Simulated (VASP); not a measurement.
# InAs (F-43m) in VASP: notebook, part 2 of 2

VASP 6.6.1. The steps go on from the part before.

## (3) Relaxation of cell and atoms, PBEsol

This run uses another cell than the first one, of 28.25 Å³/atom, 1.028 times its volume.

The input, INCAR:

```
SYSTEM = InAs
  ALGO = Normal
  EDIFF = 1E-7
  EDIFFG = -0.005
  ENCUT = 600
  GGA = PS
  IBRION = 2
  ISIF = 3
  ISMEAR = 0
  KPAR = 2
  LASPH = .True.
  LCHARG = .False.
  LREAL = .False.
  LWAVE = .False.
  NELM = 80
  NSW = 90
  PREC = Accurate
  SIGMA = 0.03
```

The input, KPOINTS:

```
k-points
0
Gamma
  10 10 10
  0 0 0
```

The input, POSCAR:

```
InAs                                    
1.0
    0.0000000000      3.0454540620      3.0454540620
    3.0454540620     -0.0000000000      3.0454540620
    3.0454540620      3.0454540620      0.0000000000
  In              As            
     1     1
Direct
     0.0000000000000000    0.0000000000000000    0.0000000000000000
     0.2500000000000000    0.2500000000000000    0.2500000000000000
```

Potentials or basis: VASP PAW PBE potentials, release 64 (In_d, As).

Started as:

```
$ cat potpaw_PBE.64/In_d/POTCAR potpaw_PBE.64/As/POTCAR > POTCAR
$ mpirun -np 2 vasp_std > vasp.out
```

OUTCAR:

```text
SYSTEM = InAs
   EDIFF = 1E-7
   EDIFFG = -0.005
   ENCUT = 600
   GGA = PS
   IBRION = 2
   ISIF = 3
   ISMEAR = 0
   LASPH = .True.
   LREAL = .False.
   NELM = 80
   NSW = 90
   PREC = Accurate

 ion  position               nearest neighbor table
   1  0.000  0.000  0.000-   2 2.64   2 2.64   2 2.64   2 2.64
   2  0.250  0.250  0.250-   1 2.64   1 2.64   1 2.64   1 2.64

  LATTYP: Found a face centered cubic cell.
 ALAT       =     6.0909081240

  Lattice vectors:

 A1 = (   0.0000000000,   3.0454540620,   3.0454540620)
 A2 = (   3.0454540620,   0.0000000000,   3.0454540620)
 A3 = (   3.0454540620,   3.0454540620,   0.0000000000)

Analysis of symmetry for initial positions (statically):
=====================================================================
 Subroutine PRICEL returns:
 Original cell was already a primitive cell.

 Routine SETGRP: Setting up the symmetry group for a
 face centered cubic supercell.

 Subroutine GETGRP returns: Found 24 space group operations
 (whereof 24 operations were pure point group operations)
 out of a pool of 48 trial point group operations.

The static configuration has the point symmetry T_d .

Analysis of symmetry for dynamics (positions and initial velocities):
=====================================================================
 Subroutine PRICEL returns:
 Original cell was already a primitive cell.

 Routine SETGRP: Setting up the symmetry group for a
 face centered cubic supercell.

 Subroutine GETGRP returns: Found 24 space group operations
 (whereof 24 operations were pure point group operations)
 out of a pool of 48 trial point group operations.

The dynamic configuration has the point symmetry T_d .

 Subroutine INISYM returns: Found 24 space group operations
 (whereof 24 operations are pure point group operations),
 and found     1 'primitive' translations

----------------------------------------------------------------------------------------

                                     Primitive cell

[... 123 lines left out ...]
 Gauss-broadening in eV      SIGMA  =   0.03
  energy-cutoff  :      600.00
  volume of cell :       56.49
 maximum number of plane-waves:      1901
 NGX is ok and might be reduce to    36
   NGX = 17   NGY = 17   NGZ = 17

 number of electron      18.0000003 magnetization

 Free energy of the ion-electron system (eV)
  ---------------------------------------------------
  ext. energy  EPLUGINS =         0.00000000
  ---------------------------------------------------
  free energy    TOTEN  =        -8.49018447 eV

  energy without entropy =       -8.49013819  energy(sigma->0) =       -8.49016133

 E-fermi :   4.1651     XC(G=0):  -9.1897

 val. band max:        4.1559859364   @ k =   0.0000   0.0000   0.0000
 cond. band min:       4.9841901538   @ k =   0.5000   0.0000   0.0000
 fundamental gap:      0.8282042174
 Fermi energy:         4.1651230096

 k-point     1 :       0.0000    0.0000    0.0000
  band No.  band energies     occupation
      1     -10.1327      2.00000
      2     -10.1327      2.00000
      3     -10.1327      2.00000
      4     -10.0136      2.00000
      5     -10.0136      2.00000
      6      -7.5955      2.00000
      7       3.7638      2.00000
      8       4.1560      1.33333
      9       4.1560      1.33333
     10       4.1560      1.33333
     11       8.0026      0.00000
     12       8.0026      0.00000
     13       8.0026      0.00000
[... 354 lines left out ...]
  band No.  band energies     occupation
      1     -10.2737      2.00000
      2     -10.0763      2.00000
      3     -10.0740      2.00000
      4     -10.0385      2.00000
      5      -9.9973      2.00000
      6      -6.1851      2.00000
      7      -0.8011      2.00000
      8       2.0013      2.00000
      9       2.2663      2.00000
     10       6.1170      0.00000
     11       6.8495      0.00000
     12      10.6491      0.00000
     13      11.4114      0.00000

 [... further k-points ...]

------------------------ aborting loop because EDIFF is reached ----------------------------------------

  FORCE on cell =-STRESS in cart. coord.  units (eV):
  Direction    XX          YY          ZZ          XY          YZ          ZX
  --------------------------------------------------------------------------------------
  -------------------------------------------------------------------------------------
  Total        0.0021700      0.0021700      0.0021700      0.0000000     -0.0000000     -0.0000000
  in kB        0.0615441      0.0615441      0.0615441      0.0000000     -0.0000000     -0.0000000
  external PRESSURE =       0.0615441 kB  Pullay stress =       0.0000000 kB

 VOLUME and BASIS-vectors are now :
 -----------------------------------------------------------------------------
  energy-cutoff  :      600.00
  volume of cell :       56.49
      direct lattice vectors                 reciprocal lattice vectors
     0.000000000  3.045454062  3.045454062    -0.164179131  0.164179131  0.164179131
     3.045454062  0.000000000  3.045454062     0.164179131 -0.164179131  0.164179131
     3.045454062  3.045454062  0.000000000     0.164179131  0.164179131 -0.164179131

 POSITION                                       TOTAL-FORCE (eV/Angst)
 -----------------------------------------------------------------------------------
      0.00000      0.00000      0.00000        -0.000000      0.000000      0.000000
      1.52273      1.52273      1.52273         0.000000     -0.000000     -0.000000
 -----------------------------------------------------------------------------------
    total drift:                               -0.000000     -0.000000     -0.000000

  FREE ENERGIE OF THE ION-ELECTRON SYSTEM (eV)
  ---------------------------------------------------
  free  energy   TOTEN  =        -8.4901844720 eV

  energy  without entropy=       -8.4901381933  energy(sigma->0) =       -8.49016133

 reached required accuracy - stopping structural energy minimisation
```

OSZICAR:

```text
N       E                     dE             d eps       ncg     rms          rms(c)
DAV:   1     0.116991123266E+03    0.11699E+03   -0.90594E+03  1222   0.162E+03
DAV:   2    -0.656113942257E-01   -0.11706E+03   -0.11357E+03  1262   0.337E+02
DAV:   3    -0.854554525260E+01   -0.84799E+01   -0.83841E+01  1592   0.926E+01
DAV:   4    -0.877073799982E+01   -0.22519E+00   -0.22501E+00  1347   0.170E+01
DAV:   5    -0.878047729718E+01   -0.97393E-02   -0.97389E-02  1817   0.325E+00    0.429E+00
DAV:   6    -0.852145696984E+01    0.25902E+00   -0.45862E-01  1845   0.136E+01    0.236E+00
DAV:   7    -0.849151488357E+01    0.29942E-01   -0.12739E-01  1679   0.390E+00    0.669E-01
DAV:   8    -0.848987710261E+01    0.16378E-02   -0.12795E-02  1528   0.164E+00    0.196E-01
DAV:   9    -0.849011400172E+01   -0.23690E-03   -0.10166E-03  1532   0.415E-01    0.105E-01
DAV:  10    -0.849016746948E+01   -0.53468E-04   -0.12377E-04  1866   0.151E-01    0.717E-02
DAV:  11    -0.849018455220E+01   -0.17083E-04   -0.53208E-05  1322   0.105E-01    0.435E-02
DAV:  12    -0.849018443675E+01    0.11545E-06   -0.52105E-06  1372   0.198E-02    0.119E-02
DAV:  13    -0.849018447235E+01   -0.35599E-07   -0.11503E-06  1497   0.733E-03    0.681E-03
DAV:  14    -0.849018447204E+01    0.31059E-09   -0.79133E-08   959   0.331E-03
   1 F= -.84901845E+01 E0= -.84901613E+01  d E =-.849018E+01
```

CONTCAR:

```text
InAs
   1.00000000000000
     0.0000000000000000    3.0454540620000001    3.0454540620000001
     3.0454540620000001    0.0000000000000000    3.0454540620000001
     3.0454540620000001    3.0454540620000001    0.0000000000000000
  In              As
     1     1
Direct
     0.0000000000000000    0.0000000000000000    0.0000000000000000
     0.2500000000000000    0.2500000000000000    0.2500000000000000

  0.00000000E+00  0.00000000E+00  0.00000000E+00
  0.00000000E+00  0.00000000E+00  0.00000000E+00
```

It took 16 s on 2 MPI ranks of AMD EPYC 9R45 (Zen 5), shared host; peak memory 0.2 GiB.

Results:

| Quantity | Value |
| --- | --- |
| Free energy | -8.4902 eV |
| Pressure after relaxing | 0.0 GPa |
| Band gap on the k mesh | none (metal or under the smearing width) |

Final structure:
```
In As
1.0
     0.00000    3.04545    3.04545
     3.04545    0.00000    3.04545
     3.04545    3.04545    0.00000
In As
1 1
Direct
  0.00000 0.00000 0.00000
  0.25000 0.25000 0.25000
```

Caveat: the relaxation stopped at its first step, so nothing moved; the PAW data sets were made with another functional, which shifts forces and pressure a little; this crystal is a semiconductor, whose small gap the functional closes, so the metal is an error of the method.

## (4) Relaxation of cell and atoms, PBEsol

The input, INCAR:

```
SYSTEM = InAs
  ALGO = Normal
  EDIFF = 1E-6
  EDIFFG = -0.01
  ENCUT = 600
  GGA = PS
  IBRION = 2
  ISIF = 3
  ISMEAR = 0
  LASPH = .TRUE.
  LCHARG = .FALSE.
  LREAL = .FALSE.
  LWAVE = .FALSE.
  NELM = 80
  NSW = 90
  PREC = Accurate
  SIGMA = 0.03
```

The input, KPOINTS:

```
k-points
0
G
  10 10 10
  0 0 0
```

The input, POSCAR:

```
InAs
1.0
    0.0000000000      3.0180000000      3.0180000000
    3.0180000000      0.0000000000      3.0180000000
    3.0180000000      3.0180000000      0.0000000000
In As
1 1
Direct
    0.0000000000      0.0000000000      0.0000000000
    0.2500000000      0.2500000000      0.2500000000
```

Started as:

```
$ cat potpaw_PBE.64/In_d/POTCAR potpaw_PBE.64/As/POTCAR > POTCAR
$ mpirun -np 1 vasp_std > vasp.out
```

It took 47 s on 1 thread of Intel Xeon Platinum 8488C (Sapphire Rapids), shared host; peak memory 0.24 GiB.

The run converged. Its results:

| Quantity | Value |
| --- | --- |
| Free energy | -8.4900 eV |
| Relaxed volume | 28.25 Å³/atom |
| Relaxed cell | a = 4.307 Å, b = 4.307 Å, c = 4.307 Å, α = 60.00°, β = 60.00°, γ = 60.00° |
| Space group after relaxing (to 0.05 Å) | F-43m (No. 216) |
| Energy gained by relaxing | 3.7 meV/atom |
| Ionic steps | 3 |
| Pressure after relaxing | 0.0 GPa |
| Band gap on the k mesh | none (metal or under the smearing width) |

The path:
```tsv
step	energy change (eV)	largest force (eV/Å)	pressure (GPa)	volume (Å³)
1	0.0000	0.0000	1.62	54.98
2	-0.0059	0.0000	-0.70	57.21
3	-0.0075	0.0000	0.01	56.49
```

Final structure:
```cif
data_structure
_symmetry_space_group_name_H-M 'P 1'
_symmetry_Int_Tables_number 1
_cell_length_a 4.3069
_cell_length_b 4.3069
_cell_length_c 4.3069
_cell_angle_alpha 60.000
_cell_angle_beta 60.000
_cell_angle_gamma 60.000
_cell_volume 56.49
loop_
_atom_site_label
_atom_site_type_symbol
_atom_site_fract_x
_atom_site_fract_y
_atom_site_fract_z
_atom_site_occupancy
In1 In 0.00000 0.00000 0.00000 1
As1 As 0.25000 0.25000 0.25000 1
```

Levels at points of the mesh, in eV from the Fermi level:
```csv
k point,band 5,band 6,band 7,band 8,band 9,band 10,band 11,band 12,band 13
"(0.00, 0.00, 0.00)",-14.18,-11.76,-0.40,-0.01,-0.01,-0.01,3.84,3.84,3.84
"(0.50, 0.00, 0.00)",-14.17,-10.34,-5.71,-0.97,-0.97,0.82,4.60,4.60,6.68
"(0.50, 0.50, 0.00)",-14.16,-9.82,-5.80,-2.28,-2.28,1.47,1.97,8.93,9.06
```

Caveat: the PAW data sets were made with another functional, which shifts forces and pressure a little; this crystal is a semiconductor, whose small gap the functional closes, so the metal is an error of the method.

## (5) Relaxation of cell and atoms, PBEsol

This run uses another cell than the first one, of 28.25 Å³/atom, 1.028 times its volume.

Changes to INCAR since step 4:

```diff
@@ -2,4 +2,4 @@
   ALGO = Normal
-  EDIFF = 1E-6
-  EDIFFG = -0.01
+  EDIFF = 1E-7
+  EDIFFG = -0.005
   ENCUT = 600
```

KPOINTS is that of step 4.

The input, POSCAR:

```
InAs                                    
1.0
    0.0000000000      3.0454540627      3.0454540627
    3.0454540627      0.0000000000      3.0454540627
    3.0454540627      3.0454540627     -0.0000000000
  In              As            
     1     1
Direct
     0.0000000000000000    0.0000000000000000    0.0000000000000000
     0.2500000000000000    0.2500000000000000    0.2500000000000000
```

Potentials or basis: VASP PAW PBE potentials, release 64 (In_d, As).

Started as:

```
$ cat potpaw_PBE.64/In_d/POTCAR potpaw_PBE.64/As/POTCAR > POTCAR
$ mpirun -np 1 vasp_std > vasp.out
```

OUTCAR:

```text
SYSTEM = InAs
   EDIFF = 1E-7
   EDIFFG = -0.005
   ENCUT = 600
   GGA = PS
   IBRION = 2
   ISIF = 3
   ISMEAR = 0
   LASPH = .TRUE.
   LREAL = .FALSE.
   NELM = 80
   NSW = 90
   PREC = Accurate

 ion  position               nearest neighbor table
   1  0.000  0.000  0.000-   2 2.64   2 2.64   2 2.64   2 2.64
   2  0.250  0.250  0.250-   1 2.64   1 2.64   1 2.64   1 2.64

  LATTYP: Found a face centered cubic cell.
 ALAT       =     6.0909081254

  Lattice vectors:

 A1 = (   0.0000000000,   3.0454540627,   3.0454540627)
 A2 = (   3.0454540627,   0.0000000000,   3.0454540627)
 A3 = (   3.0454540627,   3.0454540627,   0.0000000000)

Analysis of symmetry for initial positions (statically):
=====================================================================
 Subroutine PRICEL returns:
 Original cell was already a primitive cell.

 Routine SETGRP: Setting up the symmetry group for a
 face centered cubic supercell.

 Subroutine GETGRP returns: Found 24 space group operations
 (whereof 24 operations were pure point group operations)
 out of a pool of 48 trial point group operations.

The static configuration has the point symmetry T_d .

Analysis of symmetry for dynamics (positions and initial velocities):
=====================================================================
 Subroutine PRICEL returns:
 Original cell was already a primitive cell.

 Routine SETGRP: Setting up the symmetry group for a
 face centered cubic supercell.

 Subroutine GETGRP returns: Found 24 space group operations
 (whereof 24 operations were pure point group operations)
 out of a pool of 48 trial point group operations.

The dynamic configuration has the point symmetry T_d .

 Subroutine INISYM returns: Found 24 space group operations
 (whereof 24 operations are pure point group operations),
 and found     1 'primitive' translations

----------------------------------------------------------------------------------------

                                     Primitive cell

[... 123 lines left out ...]
 Gauss-broadening in eV      SIGMA  =   0.03
  energy-cutoff  :      600.00
  volume of cell :       56.49
 maximum number of plane-waves:      1901
 NGX is ok and might be reduce to    36
   NGX = 17   NGY = 17   NGZ = 17

 number of electron      18.0000003 magnetization

 Free energy of the ion-electron system (eV)
  ---------------------------------------------------
  ext. energy  EPLUGINS =         0.00000000
  ---------------------------------------------------
  free energy    TOTEN  =        -8.49018447 eV

  energy without entropy =       -8.49013819  energy(sigma->0) =       -8.49016133

 E-fermi :   4.1651     XC(G=0):  -9.1897

 val. band max:        4.1559859296   @ k =   0.0000   0.0000   0.0000
 cond. band min:       4.9841901456   @ k =   0.5000   0.0000   0.0000
 fundamental gap:      0.8282042160
 Fermi energy:         4.1651230028

 k-point     1 :       0.0000    0.0000    0.0000
  band No.  band energies     occupation
      1     -10.1327      2.00000
      2     -10.1327      2.00000
      3     -10.1327      2.00000
      4     -10.0136      2.00000
      5     -10.0136      2.00000
      6      -7.5955      2.00000
      7       3.7638      2.00000
      8       4.1560      1.33333
      9       4.1560      1.33333
     10       4.1560      1.33333
     11       8.0026      0.00000
     12       8.0026      0.00000
     13       8.0026      0.00000
[... 354 lines left out ...]
  band No.  band energies     occupation
      1     -10.2737      2.00000
      2     -10.0763      2.00000
      3     -10.0740      2.00000
      4     -10.0385      2.00000
      5      -9.9973      2.00000
      6      -6.1851      2.00000
      7      -0.8011      2.00000
      8       2.0013      2.00000
      9       2.2663      2.00000
     10       6.1170      0.00000
     11       6.8495      0.00000
     12      10.6491      0.00000
     13      11.4114      0.00000

 [... further k-points ...]

------------------------ aborting loop because EDIFF is reached ----------------------------------------

  FORCE on cell =-STRESS in cart. coord.  units (eV):
  Direction    XX          YY          ZZ          XY          YZ          ZX
  --------------------------------------------------------------------------------------
  -------------------------------------------------------------------------------------
  Total        0.0021700      0.0021700      0.0021700     -0.0000000      0.0000000     -0.0000000
  in kB        0.0615449      0.0615449      0.0615449     -0.0000000      0.0000000     -0.0000000
  external PRESSURE =       0.0615449 kB  Pullay stress =       0.0000000 kB

 VOLUME and BASIS-vectors are now :
 -----------------------------------------------------------------------------
  energy-cutoff  :      600.00
  volume of cell :       56.49
      direct lattice vectors                 reciprocal lattice vectors
     0.000000000  3.045454063  3.045454063    -0.164179131  0.164179131  0.164179131
     3.045454063  0.000000000  3.045454063     0.164179131 -0.164179131  0.164179131
     3.045454063  3.045454063  0.000000000     0.164179131  0.164179131 -0.164179131

 POSITION                                       TOTAL-FORCE (eV/Angst)
 -----------------------------------------------------------------------------------
      0.00000      0.00000      0.00000         0.000000      0.000000      0.000000
      1.52273      1.52273      1.52273        -0.000000     -0.000000     -0.000000
 -----------------------------------------------------------------------------------
    total drift:                               -0.000000     -0.000000     -0.000000

  FREE ENERGIE OF THE ION-ELECTRON SYSTEM (eV)
  ---------------------------------------------------
  free  energy   TOTEN  =        -8.4901844720 eV

  energy  without entropy=       -8.4901381933  energy(sigma->0) =       -8.49016133

 reached required accuracy - stopping structural energy minimisation
```

OSZICAR:

```text
N       E                     dE             d eps       ncg     rms          rms(c)
DAV:   1     0.116991123238E+03    0.11699E+03   -0.90594E+03  1222   0.162E+03
DAV:   2    -0.656113946914E-01   -0.11706E+03   -0.11357E+03  1262   0.337E+02
DAV:   3    -0.854554525223E+01   -0.84799E+01   -0.83841E+01  1592   0.926E+01
DAV:   4    -0.877073799983E+01   -0.22519E+00   -0.22501E+00  1347   0.170E+01
DAV:   5    -0.878047729673E+01   -0.97393E-02   -0.97389E-02  1817   0.325E+00    0.429E+00
DAV:   6    -0.852145696980E+01    0.25902E+00   -0.45862E-01  1845   0.136E+01    0.236E+00
DAV:   7    -0.849151488357E+01    0.29942E-01   -0.12739E-01  1679   0.390E+00    0.669E-01
DAV:   8    -0.848987710257E+01    0.16378E-02   -0.12795E-02  1528   0.164E+00    0.196E-01
DAV:   9    -0.849011400172E+01   -0.23690E-03   -0.10166E-03  1532   0.415E-01    0.105E-01
DAV:  10    -0.849016746941E+01   -0.53468E-04   -0.12377E-04  1866   0.151E-01    0.717E-02
DAV:  11    -0.849018455215E+01   -0.17083E-04   -0.53208E-05  1322   0.105E-01    0.435E-02
DAV:  12    -0.849018443675E+01    0.11541E-06   -0.52105E-06  1372   0.198E-02    0.119E-02
DAV:  13    -0.849018447229E+01   -0.35544E-07   -0.11503E-06  1497   0.733E-03    0.681E-03
DAV:  14    -0.849018447203E+01    0.26421E-09   -0.79132E-08   959   0.331E-03
   1 F= -.84901845E+01 E0= -.84901613E+01  d E =-.849018E+01
```

CONTCAR:

```text
InAs
   1.00000000000000
     0.0000000000000000    3.0454540627000002    3.0454540627000002
     3.0454540627000002    0.0000000000000000    3.0454540627000002
     3.0454540627000002    3.0454540627000002    0.0000000000000000
  In              As
     1     1
Direct
     0.0000000000000000    0.0000000000000000    0.0000000000000000
     0.2500000000000000    0.2500000000000000    0.2500000000000000

  0.00000000E+00  0.00000000E+00  0.00000000E+00
  0.00000000E+00  0.00000000E+00  0.00000000E+00
```

It took 21 s on 1 thread of Intel Xeon Platinum 8488C (Sapphire Rapids), shared host; peak memory 0.23 GiB.

Results:

| Property | Result |
| --- | --- |
| Free energy | -8.4902 eV |
| Pressure after relaxing | 0.0 GPa |
| Band gap on the k mesh | none (metal or under the smearing width) |

Final structure:
```cif
data_structure
_symmetry_space_group_name_H-M 'P 1'
_symmetry_Int_Tables_number 1
_cell_length_a 4.3069
_cell_length_b 4.3069
_cell_length_c 4.3069
_cell_angle_alpha 60.000
_cell_angle_beta 60.000
_cell_angle_gamma 60.000
_cell_volume 56.49
loop_
_atom_site_label
_atom_site_type_symbol
_atom_site_fract_x
_atom_site_fract_y
_atom_site_fract_z
_atom_site_occupancy
In1 In 0.00000 0.00000 0.00000 1
As1 As 0.25000 0.25000 0.25000 1
```

Caveat: the relaxation stopped at its first step, so nothing moved; the PAW data sets were made with another functional, which shifts forces and pressure a little; this crystal is a semiconductor, whose small gap the functional closes, so the metal is an error of the method.
